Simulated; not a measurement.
**Structure search for Ni2Pt3**

Computed with DFT PBE, scalar-relativistic, plane waves, PAW. Settings: cutoff 420 eV, Γ-centred meshes spaced at most about 0.3 Å⁻¹, and about 0.25 Å⁻¹ or finer for metals (2π included), Gaussian smearing. Spin is collinear.

Formation energies are uncorrected and refer to the elements' standard structures at the same level.

These are static total energies at zero pressure. The comparison covers the computed candidates alone. The k mesh leaves some 4 meV/atom of noise in the energy of each metallic cell. These runs have no spin–orbit coupling, which can matter for Pt. The magnetic state reached may not be the lowest.

Invented guesses were relaxed alike, and ends that match in structure, energy and magnetic state were merged. ΔE counts from the first row. Coordination counts all near atoms (those within 1.25 times the shortest distance at each site; a plus sign parts nearer from farther groups; a slash parts the counts of unlike sites). The ends were matched against large subsets of the Crystallography Open Database and the Materials Project, so a missing match doesn't prove that a structure is unreported.

```json
{"#": "1", "reached from": "Ni and Pt ordered on hcp sites", "type and space group": "P-6m2 (No. 187)", "atoms": "10", "Å³/atom": "14.1", "coordination": "Ni 12, Pt 12", "ΔE (meV/atom)": "0", "gap on mesh (eV)": "0.00", "moments": "parallel, 0.9 μB", "in databases": "no match"}
{"#": "2", "reached from": "Ni and Pt ordered on fcc sites", "type and space group": "R-3m (No. 166)", "atoms": "5", "Å³/atom": "14.0", "coordination": "Ni 12, Pt 12", "ΔE (meV/atom)": "12", "gap on mesh (eV)": "0.00", "moments": "parallel, 0.8 μB", "in databases": "no match"}
{"#": "3", "reached from": "Ni and Pt ordered on hcp sites", "type and space group": "P6_3/mmc (No. 194)", "atoms": "10", "Å³/atom": "14.1", "coordination": "Ni 12, Pt 12", "ΔE (meV/atom)": "52", "gap on mesh (eV)": "0.00", "moments": "parallel, 0.9 μB", "in databases": "no match"}
{"#": "4", "reached from": "Ni and Pt ordered on hcp sites", "type and space group": "P-6m2 (No. 187)", "atoms": "10", "Å³/atom": "14.1", "coordination": "Ni 12/6+6, Pt 12", "ΔE (meV/atom)": "53", "gap on mesh (eV)": "0.00", "moments": "parallel, 0.8 μB", "in databases": "no match"}
```

The lowest: Space group P-6m2 (No. 187), hexagonal, a = 2.735 Å, c = 21.763 Å. Ni on a site of symmetry -6m2 has 6 Pt at 2.63 Å and 6 Ni at 2.74 Å; around Ni on a site of symmetry 3m lie 6 Pt at 2.63–2.64 Å and 6 Ni at 2.74 Å; around Ni on a second site of symmetry -6m2 lie 6 Pt at 2.64 Å and 6 Ni at 2.74 Å; Pt on its first site has 3 Ni at 2.63 Å, 6 Pt at 2.74 Å and 3 Pt at 2.92 Å; around Pt on its second site lie 6 Ni at 2.64 Å and 6 Pt at 2.74 Å; 1 more site not described. Its energy over the elements is 0.00 eV/atom. The formation energy is too near zero to say whether this cell lies below the elements. An observed structure of this formula, if there is one, may be missing.

```cif
data_structure
_symmetry_space_group_name_H-M 'P-6m2'
_symmetry_Int_Tables_number 187
_cell_length_a 2.7354
_cell_length_b 2.7354
_cell_length_c 21.7632
_cell_angle_alpha 90.000
_cell_angle_beta 90.000
_cell_angle_gamma 120.000
_cell_volume 141.03
loop_
_atom_site_label
_atom_site_type_symbol
_atom_site_symmetry_multiplicity
_atom_site_Wyckoff_symbol
_atom_site_fract_x
_atom_site_fract_y
_atom_site_fract_z
_atom_site_occupancy
Ni1 Ni 1 a 0.00000 0.00000 0.00000 1
Ni2 Ni 2 h 0.33333 0.66667 0.30594 1
Ni3 Ni 1 d 0.33333 0.66667 0.50000 1
Pt1 Pt 2 g 0.00000 0.00000 0.20938 1
Pt2 Pt 2 g 0.00000 0.00000 0.40302 1
Pt3 Pt 2 h 0.33333 0.66667 0.09676 1
```

The second: Space group R-3m (No. 166), trigonal, a = 2.724 Å, c = 32.775 Å. Around Ni lie 3 Ni at 2.45 Å, 3 Pt at 2.63 Å and 6 Ni at 2.72 Å; around Pt on a site of symmetry -3m lie 12 Pt at 2.72–2.88 Å; Pt on a site of symmetry 3m is surrounded by 3 Ni at 2.63 Å and 9 Pt at 2.72–2.88 Å. Counting all near atoms, the first and the second both have Ni 12, Pt 12. Shaken at random and relaxed again, row 1 came back. Cells without such a test can be saddle points.

```yaml
crystal:
  lattice:
    - [1.36214, 0.78643, 10.92499]
    - [-1.36214, 0.78643, 10.92499]
    - [0.00000, -1.57287, 10.92499]
  atoms:
    - { symbol: Ni, position: [0.19530, 0.19530, 0.19530] }
    - { symbol: Ni, position: [0.80470, 0.80470, 0.80470] }
    - { symbol: Pt, position: [0.00000, 0.00000, 0.00000] }
    - { symbol: Pt, position: [0.40703, 0.40703, 0.40703] }
    - { symbol: Pt, position: [0.59297, 0.59297, 0.59297] }
```

Some candidate types were left out of the draw beforehand, so a known form may be missing.
